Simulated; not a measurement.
Cd2SeS as one 4-atom ordering (P-4m2) on the zincblende lattice, relaxed with r2SCAN: 9 runs in a PAW code, each a construction of maximally localised Wannier functions. The symmetry is P-4m2 (No. 115, tetragonal); a = 4.248 Å, c = 6.001 Å in the conventional setting, 27.07 Å³ an atom. Around S lie 4 Cd at 2.56 Å; around Cd lie 2 S at 2.56 Å and 2 Se at 2.64 Å; around Se lie 4 Cd at 2.64 Å. Spin-unpolarised throughout. Whether this structure exists isn't addressed.

```
CELL_PARAMETERS angstrom
4.24775 0.00000 0.00000
0.00000 4.24775 0.00000
0.00000 0.00000 6.00107
ATOMIC_POSITIONS crystal
S 0.00000 0.00000 0.00000
Cd 0.00000 0.50000 0.76197
Se 0.50000 0.50000 0.50000
Cd 0.50000 0.00000 0.23803
```

Windows count from the top of the filled bands; a dash means that no such window was set (without an outer window there is no disentanglement).

| functional | SCF mesh | trial orbitals | functions | mesh | window (eV) | frozen (eV) | Ω total (Å²) | Ω invariant (Å²) | largest spread (Å²) | least projectability | interpolation miss of the model's filled bands (eV, to the nearest computed level) |
| --- | --- | --- | --- | --- | --- | --- | --- | --- | --- | --- | --- |
| PBE | 6×6×4 | S s, S p, Se s, Se p | 8 | 4×4×4 | – | – | 16.79 | 16.03 | 2.18 | 0.76 | 0.269 |
| PBE | 6×6×4 | S s, S p, Se s, Se p | 8 | 4×4×2 | – | – | 16.04 | 15.20 | 2.08 | 0.78 | 0.334 |
| PBE | 6×6×4 | S s, S p, Se s, Se p | 8 | 6×6×4 | – | – | 17.56 | 16.86 | 2.28 | 0.76 | 0.112 |
| PBE | 6×6×4 | Cd d | 10 | 4×4×4 | – | – | 9.13 | 9.05 | 1.10 | 0.85 | 0.013 |
| r2SCAN | 6×6×4 | S s, S p, Se s, Se p | 8 | 4×4×4 | – | – | 16.33 | 15.56 | 2.12 | 0.80 | 0.210 |
| r2SCAN | 6×6×4 | S p, Se p | 6 | 4×4×4 | – | – | 16.25 | 15.88 | 2.87 | 0.77 | 0.202 |
| HSE06 | 4×4×4 | S s, S p, Se s, Se p | 8 | 4×4×4 | – | – | 15.87 | 15.10 | 2.07 | 0.81 | – |

**Question.** Estimate from these rows what the further settings give.
```csv
functional,SCF mesh,trial orbitals,functions,mesh,window (eV),frozen (eV)
PBE,6×6×4,"S p, Se p",6,4×4×4,–,–
PBE,6×6×4,"Cd d, S p, Se p",16,4×4×4,–,–
```

**Answer.**

| functional | SCF mesh | trial orbitals | functions | mesh | window (eV) | frozen (eV) | Ω total (Å²) | Ω invariant (Å²) | largest spread (Å²) | least projectability | interpolation miss of the model's filled bands (eV, to the nearest computed level) |
| --- | --- | --- | --- | --- | --- | --- | --- | --- | --- | --- | --- |
| PBE | 6×6×4 | S p, Se p | 6 | 4×4×4 | – | – | 16.77 | 16.34 | 2.97 | 0.75 | 0.260 |
| PBE | 6×6×4 | Cd d, S p, Se p | 16 | 4×4×4 | – | – | 20.57 | 19.72 | 2.51 | 0.78 | 0.268 |

A dash in the last column means that the miss wasn't evaluated.

For S s, S p, Se s, Se p with PBE the spread goes 16.04 Å² (4×4×2), 16.79 Å² (4×4×4), 17.56 Å² (6×6×4): finite differences on a coarse mesh understate it.

Spin-orbit coupling is left out.

Time and hardware: 9 timed runs behind this (inputs of 4 atoms) took 7.4 s to 2.2 min of wall time each (median 7.8 s), on 4 threads of Arm Neoverse V2. Launch command: `dft run input.yaml --threads 4 --pin off --max-ram 3686MiB --backend cpu --events-out ev --progress --plain --runs-dir out`. The hosts were shared, so the times are rough. The program was a development build.
